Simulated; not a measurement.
## Notes on SrZrO₃

```xyz
5
Lattice="4.1720 0.0000 0.0000 0.0000 4.1720 0.0000 0.0000 0.0000 4.1720" Properties=species:S:1:pos:R:3 pbc="T T T"
Sr    0.0000    0.0000    0.0000
Zr    2.0860    2.0860    2.0860
O     2.0860    2.0860    0.0000
O     0.0000    2.0860    2.0860
O     2.0860    0.0000    2.0860
```

Single point with r2SCAN, no spin polarisation. Cutoff 500 eV, PAW datasets, 6×6×6 Γ-centred k mesh, fermi-dirac filling (width 0.1 eV).

Task: Is there a gap, and of what kind?

Result: The gap is 3.86 eV, indirect (the least direct gap found is 4.19 eV).

Task: Is the cell too large or too small?

Result: The pressure is -2.8 GPa (compression positive), so with the atoms held at these fractions the cell would first shrink.

Task: Give the Bader charges.

Result: Bader charges in e: Sr +1.65, Zr +2.65, O -1.44. In the mean Zr gives up most and O takes most.

Task: What is the character of the valence top and the conduction bottom?

Result: Within 0.7 eV of the edges, the states project mainly on O p (97 %) below the gap and on Zr d (90 %) above it.

Task: Is it stable against the elements?

Result: -3.54 eV an atom against the elements' usual phases (free molecules for gases, crystals otherwise, with no correction for O₂ or N₂), so it is bound against them; other compounds may still compete. Relaxing would lower it.

Task: Describe some of the short contacts.

Result: Zr–O at 2.09 Å: least valence density 0.67 e/Å³ and ELF 0.21 there. Sr–O at 2.95 Å: least valence density 0.10 e/Å³ and ELF 0.04 there, a closed-shell (ionic or weak) contact. Both are smooth PAW fields, read partly inside the augmentation spheres.

Origin: a known structure type with other elements, at an estimated volume, so it need not be a known compound.

The run behind this (5 atoms in its input) took 80 s on one thread (processor not recorded). The program was a development build.
